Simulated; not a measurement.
An ordered 8-atom cell of B4SbP3 on the zincblende lattice (Pmm2), relaxed with r2SCAN. The symmetry is Pmm2 (No. 25, orthorhombic); conventional cell a = 3.325 Å, b = 6.668 Å, c = 4.720 Å, 13.08 Å³ an atom. P is surrounded by 4 B at 1.98–2.02 Å; B is surrounded by 3 P at 1.94–2.00 Å and 1 Sb at 2.23 Å; P is surrounded by 4 B at 1.94–2.02 Å; B is surrounded by 4 P at 2.02 Å; Sb is surrounded by 4 B at 2.18–2.23 Å and 2 Sb at 3.33 Å; B is surrounded by 2 P at 1.98 Å and 2 Sb at 2.18 Å.

```cif
data_structure
_symmetry_space_group_name_H-M 'P 1'
_symmetry_Int_Tables_number 1
_cell_length_a 3.3253
_cell_length_b 6.6682
_cell_length_c 4.7198
_cell_angle_alpha 90.000
_cell_angle_beta 90.000
_cell_angle_gamma 90.000
_cell_volume 104.66
loop_
_atom_site_label
_atom_site_type_symbol
_atom_site_fract_x
_atom_site_fract_y
_atom_site_fract_z
_atom_site_occupancy
P1 P 0.00000 0.23887 0.00018 1
B1 B 0.50000 0.22604 0.76641 1
P2 P 0.50000 0.00000 0.50677 1
B2 B 0.00000 0.00000 0.26480 1
P3 P 0.00000 0.76113 0.00018 1
B3 B 0.50000 0.77396 0.76641 1
Sb1 Sb 0.50000 0.50000 0.49682 1
B4 B 0.00000 0.50000 0.19844 1
```

The questions ask for values computed with a PAW code on this geometry. No magnetic order. The prototype was imposed, so other structures may be more stable.

Given (8×4×6 mesh): The PBE gap is indirect, 0.56 eV (Y to Γ–Z (0.33 of the way from Γ)), below the direct gap of 0.64 eV at Γ.

Q: Estimate the gap with PBE+SOC on 8×4×6.

A: The PBE+SOC gap is indirect, 0.56 eV (Γ to Γ–Z (0.35 of the way from Γ)), below the direct gap of 0.64 eV at Γ. The gap differs by 0.00 eV from PBE's.

Q: How does the gap change from PBE to r2SCAN (8×4×6)?

A: The r2SCAN gap is indirect, 0.69 eV (Y to Γ–Z (0.35 of the way from Γ)), below the direct gap of 0.76 eV at Γ. The gap differs by +0.13 eV from PBE's.

Q: What does PBE0 give for the gap (4×2×4 mesh)?

A: With PBE0 the valence top lies at Y and the conduction bottom at Γ–Z (0.35 of the way from Γ), 1.91 eV higher; the smallest vertical gap, at Γ, is 1.98 eV. The gap differs by +1.35 eV from PBE's.

Only the levels marked +SOC include spin-orbit coupling.

Where an edge lies off the special points, it is a point of the mesh or the k point where a search put PBE's edge or least direct gap, reused for the other functionals, whose own edges may lie a little apart; PBE's own value is read along its path and can be a few hundredths of an eV high.

The meshes of the hybrids are coarse, so their gaps aren't converged to the digits shown.

Time and hardware: 6 timed runs behind this (inputs of 8 atoms) took 23 s to 4.6 min of wall time each (median 70 s), on 4 threads of AMD EPYC (Zen 3). Of these: PBE band structure, 23 s; r2SCAN single point, 26 s; PBE relaxation, 68 s; r2SCAN relaxation, 2 min; PBE0 single point, 4.6 min. Launch command: `dft run input.yaml --threads 4 --pin off --max-ram 6451MiB --backend cpu --events-out ev --progress --plain --runs-dir out`. This isn't a like-for-like benchmark. The hosts were shared, and the program was a development build.
